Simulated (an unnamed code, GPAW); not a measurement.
## A Ga chain with two Fe atoms in line: relaxation, then transmission at several levels

Aim: the conductance of a Ga chain with two Fe atoms in line after relaxation, and whether geometry, basis or functional moves it most.

Main program and level: GPAW 26.7.0 and the unnamed code; unnamed-code plane waves; relaxation of the junction with the lead ends held, in the first sound run; inputs show where later runs differ.

This is a report of a sequence of runs, with most program output left out.

### Step 1. Set-up

The cell holds 14 atoms: 12 Ga and 2 Fe. Its edges and angles: a = 9.000 Å, b = 9.000 Å, c = 35.116 Å, α = 90.0°, β = 90.0°, γ = 90.0°. Regions: left lead, 6 atoms (6 Ga); channel, 2 atoms (2 Fe); right lead, 6 atoms (6 Ga). Vacuum lies along a and b. The structure is stacked along c, and the current runs across the ab planes.

### Step 2. Relaxation

Transmission follows bond lengths closely, so the atoms between the held lead ends are relaxed first, from a slightly shaken start that lets symmetry break.

File input.yaml:

```yaml
crystal:
  lattice:
    - [9.0, 0.0, 0.0]
    - [0.0, 9.0, 0.0]
    - [0.0, 0.0, 35.1164]
  atoms:
    - { symbol: Ga, position: [0.5, 0.5, 0.036307822] }
    - { symbol: Ga, position: [0.5, 0.5, 0.108923466] }
    - { symbol: Ga, position: [0.5, 0.5, 0.1815391099] }
    - { symbol: Ga, position: [0.5, 0.5, 0.2541547539] }
    - { symbol: Ga, position: [0.5023183992, 0.4967350861, 0.3254261624] }
    - { symbol: Ga, position: [0.4902500981, 0.4988225595, 0.4004518741] }
    - { symbol: Fe, position: [0.5001102421, 0.5017061468, 0.468695457], spin: 3.0 }
    - { symbol: Fe, position: [0.4970595138, 0.5088409557, 0.5314295529], spin: 3.0 }
    - { symbol: Ga, position: [0.5012451769, 0.5091319361, 0.6005163521] }
    - { symbol: Ga, position: [0.5003809817, 0.4982937349, 0.6735153887] }
    - { symbol: Ga, position: [0.5, 0.5, 0.7458452461] }
    - { symbol: Ga, position: [0.5, 0.5, 0.8184608901] }
    - { symbol: Ga, position: [0.5, 0.5, 0.891076534] }
    - { symbol: Ga, position: [0.5, 0.5, 0.963692178] }
magnetization:
  spin_polarized: true
kpoints:
  mp_grid: { grid: [1, 1, 2] }
hamiltonian:
  xc: pbe
scf:
  occupations: { method: fermi_dirac, width: 0.1 }
relax:
  f_tol: 0.03
  max_steps: 80
  constraints: [{ sites: [0, 1, 2, 3, 10, 11, 12, 13] }]
```

Started as:

```console
> dft run input.yaml --threads 4 --pin off --max-ram 8192MiB --backend cpu --events-out ev --progress --plain --runs-dir out
```

The job ended after 16 min (4 threads of Arm Neoverse N1, shared host; peak memory 5.8 GiB).

Relaxation path:

```csv
step,energy less that of the first step (eV),largest force component (eV/Å)
1,0.0000,0.7197
2,-0.0404,0.5398
3,-0.0796,0.0529
4,-0.0966,0.1398
5,-0.1161,0.1493
6,-0.1440,0.0643
7,-0.1569,0.0464
8,-0.1594,0.0362
9,-0.1596,0.0362
10,-0.1617,0.0238
```

The atoms that moved most (Å):

```csv
atom,dx,dy,dz,length
Ga5,-0.024,0.832,0.026,0.833
Ga10,0.248,-0.772,0.032,0.812
Fe7,0.189,-0.365,0.097,0.422
Fe8,-0.060,0.224,-0.077,0.244
Ga6,0.161,-0.069,-0.054,0.184
Ga9,-0.014,-0.019,0.051,0.057
```

This step gave:

```yaml
free_energy: -54335.8428 eV
smearing_term_ts: 0.7771 eV
magnetization: 5.272 μB
absolute_magnetization: 9.418 μB
symmetry_operations: 1
```

Site moment by atom:

```csv
atom,site moment (μB)
Ga1,-0.06
Ga2,0.03
Ga3,0.07
Ga4,0.01
Ga5,-0.08
Ga6,-0.08
Fe7,2.74
Fe8,2.75
Ga9,-0.08
Ga10,-0.08
Ga11,0.01
Ga12,0.07
Ga13,0.03
Ga14,-0.06
```

The relaxation lowered the energy of the cell by 0.162 eV.

### Step 3. Plane waves, PBE

A plane-wave run comes first: its basis does not favour the atoms, so it serves as the reference for the orbital bases.

This step: unnamed-code plane waves; Landauer transmission by layers, zero bias (unnamed code).

File input.yaml:

```yaml
crystal:
  lattice:
    - [9.0, 0.0, 0.0]
    - [0.0, 9.0, 0.0]
    - [0.0, 0.0, 35.1164]
  atoms:
    - { symbol: Ga, position: [0.5, 0.5, 0.036307822] }
    - { symbol: Ga, position: [0.5, 0.5, 0.108923466] }
    - { symbol: Ga, position: [0.5, 0.5, 0.1815391099] }
    - { symbol: Ga, position: [0.5, 0.5, 0.2541547539] }
    - { symbol: Ga, position: [0.499630526, 0.5892167817, 0.3261762487] }
    - { symbol: Ga, position: [0.5081712585, 0.4911241735, 0.3989217715] }
    - { symbol: Fe, position: [0.521116819, 0.461153812, 0.47146515], spin: 3.0 }
    - { symbol: Fe, position: [0.4904289898, 0.5337441171, 0.5292353883], spin: 3.0 }
    - { symbol: Ga, position: [0.4997104883, 0.5069988497, 0.6019826945] }
    - { symbol: Ga, position: [0.5279903678, 0.4124872415, 0.6744331604] }
    - { symbol: Ga, position: [0.5, 0.5, 0.7458452461] }
    - { symbol: Ga, position: [0.5, 0.5, 0.8184608901] }
    - { symbol: Ga, position: [0.5, 0.5, 0.891076534] }
    - { symbol: Ga, position: [0.5, 0.5, 0.963692178] }
magnetization:
  spin_polarized: true
kpoints:
  mp_grid: { grid: [1, 1, 2] }
hamiltonian:
  xc: pbe
scf:
  occupations: { method: fermi_dirac, width: 0.1 }
output:
  transmission:
    leads: [[0, 1]]
    e_range: [-2, 2]
    de: 0.025
    kmesh: [1, 1]
    reduced_basis: true
  write_potential: true
  write_density: true
  volumetric_format: npy
  elf: true
```

Elapsed: 10 min, on 4 threads; peak memory 5.8 GiB.

This step gave:

```yaml
free_energy: -54335.8427 eV
smearing_term_ts: 0.7769 eV
magnetization: 5.273 μB
absolute_magnetization: 9.424 μB
lead_level: 0 eV from the Fermi level
transmission_at_the_fermi_level_spin_up: 0.8137
transmission_at_the_fermi_level_spin_down: 1.222
lead_channels_spin_up: 3
lead_channels_spin_down: 3
step_of_the_potential_along_the_lead: 154.8 meV
offset_of_the_lead: 0 Å
filling_of_the_lead_less_its_bulk_value_in_size: 18 meV
conductance: 0.9757 G₀
```

Each spin. Transmission, zone mean against energy, zero at the Fermi level:

```csv
energy (eV),"T, spin up","T, spin down"
-2.000,0.411,0.722
-1.900,0.853,0.901
-1.850,0.996,0.961
-1.800,0.915,0.993
-1.700,0.341,0.984
-1.600,0.0901,0
-1.500,0.997,0
-1.400,0.193,0.589
-1.300,0,0.592
-1.200,0.593,0.597
-1.100,0.552,0.646
-1.000,0.555,0.827
-0.900,0.591,0.565
-0.800,0.661,0.130
-0.700,0.767,0.313
-0.600,0.903,0.463
-0.500,0.999,0.705
-0.400,0.865,0.997
-0.300,0.409,0.664
-0.200,0.0116,0.363
-0.100,0.929,1.39
-0.075,0.907,1.55
0.000,0.814,1.22
0.100,0.794,0.425
0.200,0.910,0.540
0.300,1.16,1.39
0.400,1.36,1.33
0.500,1.50,1.54
0.600,1.73,1.67
0.700,1.97,1.50
0.800,2.10,1.53
0.850,2.11,1.70
0.900,2.09,1.78
1.000,2.01,1.65
1.100,1.90,1.70
1.200,1.83,1.60
1.300,1.79,1.74
1.400,1.80,2.26
1.500,1.84,2.31
1.600,1.89,2.29
1.700,1.94,2.25
1.800,1.98,2.20
1.900,2.01,2.15
2.000,2.02,2.08
```

Each spin. Open channels, zone mean against energy, zero at the Fermi level:

```csv
energy (eV),"channels, spin up","channels, spin down"
-2.000,1,1
-1.900,1,1
-1.800,1,1
-1.700,1,1
-1.600,1,0
-1.500,1,0
-1.400,1,1
-1.300,0,1
-1.200,1,1
-1.100,1,1
-1.000,1,1
-0.900,1,1
-0.800,1,1
-0.700,1,1
-0.600,1,1
-0.500,1,1
-0.400,1,3
-0.300,1,3
-0.200,1,3
-0.100,1,3
0.000,3,3
0.100,3,3
0.200,3,3
0.300,3,3
0.400,3,3
0.500,3,3
0.600,3,3
0.700,3,3
0.800,3,3
0.900,3,3
1.000,3,3
1.100,3,3
1.200,3,3
1.300,3,3
1.400,3,3
1.500,3,3
1.600,3,3
1.700,3,3
1.800,3,3
1.900,3,3
2.000,3,3
```

At 0.0000 eV from the Fermi level; k in fractions of b1, b2; points that symmetry leaves. k resolved, by row:

```csv
spin,k1,k2,weight,t_junction_0,channels_crystal_0
up,0,0,1,0.8137,3
dn,0,0,1,1.222,3
```

Crystal 0, spin up, k parallel (0, 0); distinct values, listed up to 1.5 1/Å. Table of Im kz of the slowest decaying states by energy, zero at the Fermi level:

```csv
energy (eV),decay 1 (Å⁻¹),decay 2 (Å⁻¹),decay 3 (Å⁻¹),decay 4 (Å⁻¹)
-2.000,0.676,0.678,1.15,1.28
-1.800,0.641,0.643,1.13,1.26
-1.600,0.604,0.605,1.10,1.24
-1.400,0.563,0.565,1.08,1.22
-1.200,0.520,0.521,1.05,1.19
-1.000,0.471,0.474,1.03,1.17
-0.800,0.417,0.420,1.00,1.15
-0.600,0.355,0.358,0.975,1.13
-0.400,0.278,0.282,0.947,1.10
-0.200,0.169,0.174,0.918,1.08
0.000,0.889,1.05,1.17,1.17
0.200,0.858,1.03,1.14,1.14
0.400,0.827,1.00,1.12,1.12
0.600,0.794,0.975,1.10,1.10
0.800,0.759,0.947,1.08,1.08
1.000,0.723,0.919,1.05,1.05
1.200,0.686,0.890,1.03,1.03
1.400,0.646,0.859,1.00,1.00
1.600,0.603,0.828,0.976,0.976
1.800,0.557,0.796,0.948,0.949
2.000,0.507,0.762,0.92,0.922
```

Crystal 0, spin up, k parallel (0, 0). Table of Re kz of states that move upwards by energy, zero at the Fermi level:

```csv
energy (eV),channel 1 (Å⁻¹),channel 2 (Å⁻¹),channel 3 (Å⁻¹)
-2.000,1.16,-,-
-1.900,1.17,-,-
-1.800,1.18,-,-
-1.700,1.19,-,-
-1.600,1.21,-,-
-1.500,1.22,-,-
-1.400,1.23,-,-
-1.300,-,-,-
-1.200,-1.22,-,-
-1.100,-1.21,-,-
-1.000,-1.20,-,-
-0.900,-1.19,-,-
-0.800,-1.18,-,-
-0.700,-1.17,-,-
-0.600,-1.16,-,-
-0.500,-1.15,-,-
-0.400,-1.14,-,-
-0.300,-1.13,-,-
-0.200,-1.12,-,-
-0.100,-1.11,-,-
0.000,-1.10,0.137,0.144
0.100,-1.09,0.209,0.213
0.200,-1.08,0.262,0.265
0.300,-1.07,0.305,0.309
0.400,-1.07,0.344,0.347
0.500,-1.06,0.379,0.381
0.600,-1.05,0.410,0.413
0.700,-1.04,0.440,0.442
0.800,-1.03,0.468,0.470
0.900,-1.02,0.494,0.496
1.000,-1.01,0.519,0.521
1.100,-1.00,0.544,0.545
1.200,-0.994,0.567,0.568
1.300,-0.986,0.589,0.591
1.400,-0.977,0.610,0.612
1.500,-0.969,0.631,0.633
1.600,-0.960,0.652,0.653
1.700,-0.952,0.671,0.673
1.800,-0.943,0.691,0.692
1.900,-0.935,0.710,0.711
2.000,-0.927,0.728,0.729
```

Crystal 0, spin dn, k parallel (0, 0); distinct values, listed up to 1.5 1/Å. Table of Im kz of the slowest decaying states by energy, zero at the Fermi level:

```csv
energy (eV),decay 1 (Å⁻¹),decay 2 (Å⁻¹),decay 3 (Å⁻¹),decay 4 (Å⁻¹)
-2.000,0.617,0.619,1.13,1.26
-1.800,0.578,0.580,1.11,1.24
-1.600,0.0056,0.535,0.538,1.08
-1.400,0.489,0.492,1.06,1.19
-1.200,0.438,0.441,1.03,1.17
-1.000,0.379,0.382,1.01,1.15
-0.800,0.308,0.312,0.979,1.13
-0.600,0.215,0.221,0.951,1.10
-0.400,0.923,1.08,1.19,1.19
-0.200,0.893,1.05,1.17,1.17
0.000,0.863,1.03,1.15,1.15
0.200,0.831,1.00,1.12,1.12
0.400,0.799,0.975,1.10,1.10
0.600,0.765,0.948,1.08,1.08
0.800,0.729,0.919,1.05,1.05
1.000,0.691,0.890,1.03,1.03
1.200,0.652,0.860,0.999,1.00
1.400,0.609,0.829,0.972,0.979
1.600,0.564,0.796,0.945,0.953
1.800,0.515,0.762,0.916,0.925
2.000,0.460,0.727,0.886,0.897
```

Crystal 0, spin dn, k parallel (0, 0). Table of Re kz of states that move upwards by energy, zero at the Fermi level:

```csv
energy (eV),channel 1 (Å⁻¹),channel 2 (Å⁻¹),channel 3 (Å⁻¹)
-2.000,1.19,-,-
-1.800,1.21,-,-
-1.600,-,-,-
-1.400,-1.22,-,-
-1.200,-1.20,-,-
-1.000,-1.18,-,-
-0.800,-1.16,-,-
-0.600,-1.14,-,-
-0.400,-1.12,0.0144,0.0525
-0.200,-1.10,0.223,0.228
0.000,-1.08,0.315,0.319
0.200,-1.06,0.386,0.390
0.400,-1.05,0.447,0.450
0.600,-1.03,0.500,0.503
0.800,-1.01,0.549,0.551
1.000,-0.993,0.594,0.596
1.200,-0.976,0.636,0.638
1.400,-0.959,0.676,0.678
1.600,-0.942,0.714,0.716
1.800,-0.925,0.75,0.752
2.000,-0.909,0.785,0.787
```

The electrostatic potential energy of an electron (with the applied field's), less the Fermi level, planar mean oscillates, so the rows of the table below give means over windows of 2.56 Å about each position, cut where the curve ends. Its maxima inside the range that stand out by 2 % of the span (Å: eV): 2.5: 3.61, 5.1: 3.62, 7.6: 3.57, 10.2: 3.51, 12.7: 3.40, 15.4: 3.46, 17.6: 3.39, 19.8: 3.46, 22.4: 3.40, 25.0: 3.51, 27.5: 3.58, 30.0: 3.62, 32.6: 3.61. Its minima: 1.3: 2.62, 3.8: 2.61, 6.4: 2.60, 8.9: 2.54, 11.4: 2.47, 14.0: 2.34, 16.5: 2.04, 18.6: 2.04, 21.2: 2.35, 23.7: 2.49, 26.2: 2.55, 28.7: 2.60, 31.3: 2.61, 33.8: 2.62.

Electrostatic potential energy of an electron (with the applied field's), less the Fermi level, planar mean against z; means over each step:

```csv
z (Å),"electrostatic potential energy of an electron (with the applied field's), less the Fermi level, planar mean (eV)"
1.28,3.11
3.84,3.10
6.40,3.09
8.96,3.03
11.52,2.95
14.08,2.86
16.64,2.82
19.20,2.83
21.76,2.86
24.32,2.98
26.88,3.05
29.44,3.09
32.00,3.10
34.56,2.95
```

The valence density, planar mean (density) oscillates, so the rows of the table below give means over windows of 2.49 Å about each position, cut where the curve ends. Its maxima inside the range that stand out by 2 % of the span (Å: e/Å³): 1.3: 0.213, 3.8: 0.216, 6.4: 0.209, 8.9: 0.216, 11.4: 0.213, 14.0: 0.213, 16.5: 0.232, 18.6: 0.233, 21.1: 0.206, 23.7: 0.216, 26.2: 0.216, 28.7: 0.209, 31.3: 0.216, 33.8: 0.213. Its minima: 2.5: 0.0137, 5.1: 0.0138, 7.6: 0.0138, 10.2: 0.0140, 12.7: 0.0136, 15.4: 0.0131, 17.6: 0.0235, 19.8: 0.0131, 22.4: 0.0137, 24.9: 0.0144, 27.5: 0.0138, 30.0: 0.0138, 32.6: 0.0137.

Table of valence density, planar mean by z; means over each step:

```csv
z (Å),density (e/Å³),rho spin (e/Å³)
1.25,0.0641,-0.00133
3.74,0.0641,5.3e-4
6.23,0.0642,0.00158
8.71,0.0641,3.2e-4
11.21,0.0643,-0.00149
13.70,0.0637,-0.00169
16.19,0.0802,0.0152
18.68,0.0813,0.0152
21.17,0.0637,-0.00157
23.66,0.0643,-0.00162
26.15,0.0642,1.1e-4
28.64,0.0642,0.00152
31.13,0.0641,6.8e-4
33.62,0.0641,-0.00121
```

Spin density in the cb plane at fractional x = 0.508, with atoms of Ga and Fe within 0.2 Å of it.

Values in e/Å³, 13 rows by 16 columns, each cell a mean:
```
0.0 0.0 0.0 0.0 0.0 0.0 0.0 0.0 0.0 0.0 0.0 0.0 0.0 0.0 0.0 0.0
0.0 0.0 0.0 0.0 0.0 0.0 0.0 0.0 0.0 0.0 0.0 0.0 0.0 0.0 0.0 0.0
0.0 0.0 0.0 0.0 0.0 0.0 0.0 0.0 0.0 0.0 0.0 0.0 0.0 0.0 0.0 0.0
0.0 0.0 0.0 0.0 0.0 0.0 0.0 0.0 0.0 0.0 0.0 0.0 0.0 0.0 0.0 0.0
0.0 0.0 0.0 0.0 0.0 0.0 0.0 0.0 0.0 0.0 0.0 0.2 0.0 0.0 0.0 0.0
0.0 0.0 0.0 0.0 0.0 0.0 0.0 0.0 0.0 0.2 0.1 2.1 0.1 0.0 0.0 0.0
0.0 0.0 0.0 0.0 0.0 0.0 0.0 0.0 0.1 2.5 0.1 1.6 0.1 0.0 0.0 0.0
0.0 0.0 0.0 0.0 0.0 0.0 0.0 0.0 0.1 1.5 0.1 0.1 0.0 0.0 0.0 0.0
0.0 0.0 0.0 0.0 0.0 0.0 0.0 0.0 0.0 0.1 0.0 0.0 0.0 0.0 0.0 0.0
0.0 0.0 0.0 0.0 0.0 0.0 0.0 0.0 0.0 0.0 0.0 0.0 0.0 0.0 0.0 0.0
0.0 0.0 0.0 0.0 0.0 0.0 0.0 0.0 0.0 0.0 0.0 0.0 0.0 0.0 0.0 0.0
0.0 0.0 0.0 0.0 0.0 0.0 0.0 0.0 0.0 0.0 0.0 0.0 0.0 0.0 0.0 0.0
0.0 0.0 0.0 0.0 0.0 0.0 0.0 0.0 0.0 0.0 0.0 0.0 0.0 0.0 0.0 0.0
```
Columns run along c (16.0 Å, from fractional 0.21 to 0.66 of the cell), rows up along b (9.0 Å). Atoms in or near the plane, at fractional coordinates: Ga at (0.25, 0.50), Ga at (0.33, 0.59), Ga at (0.40, 0.49), Fe at (0.47, 0.46), Fe at (0.53, 0.53), Ga at (0.60, 0.51).

Electrostatic potential energy in the cb plane at fractional x = 0.508, with atoms of Ga and Fe within 0.2 Å of it. With pseudopotentials it is smooth inside the atoms' cores, unlike the true potential.

Ten even steps from '0' (-26 eV) to '9' (1 eV), each cell a mean:
```
99999999999999999999999999999999999999999999
99999999999999999999999999999999999999999999
99999999999999999999999999999999999999999999
99999999999999999999999999999999999999999999
99999999999999999999999999999999999999999999
99999999999999999999999999999999999999999999
99999999998778999999999999999999999999999999
99999999985224799999999999999988889999999999
99987788851001589888899999999853478987778999
78753257740000378644589988888500037873125899
57510015750000476200158852257200006740001688
47400003774113784000037610004200006720000587
47500004887667885000047400003510037740001675
78731136899889986200268500004765578863114773
89876678999999998644688740037898899987668873
99998899999999999888899876678999999999889986
99999999999999999999999998899999999999999998
99999999999999999999999999999999999999999999
99999999999999999999999999999999999999999999
99999999999999999999999999999999999999999999
99999999999999999999999999999999999999999999
99999999999999999999999999999999999999999999
99999999999999999999999999999999999999999999
99999999999999999999999999999999999999999999
```
Columns run along c (16.0 Å, from fractional 0.21 to 0.66 of the cell; values clipped at the 3rd and 97th percentile), rows up along b (9.0 Å). Atoms in or near the plane, at fractional coordinates: Ga at (0.25, 0.50), Ga at (0.33, 0.59), Ga at (0.40, 0.49), Fe at (0.47, 0.46), Fe at (0.53, 0.53), Ga at (0.60, 0.51).

ELF in the cb plane at fractional x = 0.508, with atoms of Ga and Fe within 0.2 Å of it. It is the smooth field of the valence electrons, not physical close to the nuclei.

Ten even steps from '0' (0.00) to '9' (0.79), each cell a mean:
```
00000000000000000000000000000000000000000000
00000000000110000000000000000000000000000000
00000000112222100000000000000000000000000000
00000001234544310000000000000000000000000000
10000011356776531000000000111111000000000000
11111112477877642100000001223221111111111110
32222223677656763111111112344322222233333321
43333345664444564322333223455322223455555532
65443456653113465443455433465322223565445653
66533346642112466433356532244246532554334665
56431135642112475322356422333369842552113576
46421124653233575211245236743369832541212575
46521124654334674211255259962345423642113574
56543345653334575322355248852432225653334664
55554456642223466444565224432553235654335664
44456676531112356555664322223554233444334565
22345665421011234444443322224553222222222466
11123443210000112222222221223432111100011357
00011221100000000110000111112221000000001246
00000000000000000000000000011110000000000124
00000000000000000000000000000000000000000012
00000000000000000000000000000000000000000001
00000000000000000000000000000000000000000000
00000000000000000000000000000000000000000000
```
Columns run along c (16.0 Å, from fractional 0.21 to 0.66 of the cell), rows up along b (9.0 Å). Atoms in or near the plane, at fractional coordinates: Ga at (0.25, 0.50), Ga at (0.33, 0.59), Ga at (0.40, 0.49), Fe at (0.47, 0.46), Fe at (0.53, 0.53), Ga at (0.60, 0.51).

The largest of the program's own error estimates on the conductance is 110 %. T at the Fermi level is 1.02; the potential still steps by 155 meV from one lead period to the next, more than the program accepts for a lead, so the cell is too short for a firm reference, and the program's own error estimates apply.

(Continued in part 2 of 2.)

[Logs are printed without paths, hosts, clocks, repeated set-up lines and the standing remarks that a program may print on its own settings, such as how far it seeks lower states.]

[Hosts, paths, dates, database ids (printed as entryN), source tags and the programs' standing remarks are cut or masked in the printed files.]
